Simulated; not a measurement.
Level of theory: DFT PBE, scalar-relativistic, plane waves, PAW. Settings: cutoff 420 eV, Γ-centred meshes spaced at most about 0.3 Å⁻¹, and about 0.25 Å⁻¹ or finer for metals (2π included), Gaussian smearing. No spin polarisation.

These are static total energies at zero pressure.

Two relaxed structures of CaB₃:

1.

```
Ca B
1.0
    -1.51626    2.89404    3.01108
     1.51626   -2.89404    3.01108
     1.51626    2.89404   -3.01108
Ca B
1 3
Direct
  0.00000 0.00000 0.00000
  0.63382 0.13382 0.50000
  0.36618 0.86618 0.50000
  0.50000 0.50000 0.00000
```

2.

```
Ca B
1.0
     5.56232    0.00000    0.00000
    -2.78116    4.81711    0.00000
     0.00000    0.00000    3.38267
Ca B
2 6
Direct
  0.33333 0.66667 0.25000
  0.66667 0.33333 0.75000
  0.89475 0.78949 0.25000
  0.10525 0.89475 0.75000
  0.21051 0.10525 0.25000
  0.10525 0.21051 0.75000
  0.89475 0.10525 0.25000
  0.78949 0.89475 0.75000
```

**Question.** Which is lower in energy, and by how much?

**Answer.** Cell 1 is lower, by 53 meV/atom. Cell 1 has space group Immm (No. 71), 13.2 Å³/atom and no gap on its mesh; cell 2 has space group P6_3/mmc (No. 194), 11.3 Å³/atom and no gap. Counting B atoms around Ca (those within 1.25 times the shortest such distance or 1.15 times the sum of covalent radii; a plus sign parts nearer from farther groups), cell 1 has Ca 4+10 and cell 2 has Ca 12. Cell 1 and cell 2 both hold B–B chains. The lower one is the more open, so pressure narrows the difference. Even the lower one lies +0.17 eV/atom against the reference forms of the elements (uncorrected), so neither is stable at this level. Both come from invented guesses.

Cells relaxed within their symmetry can be saddle points.
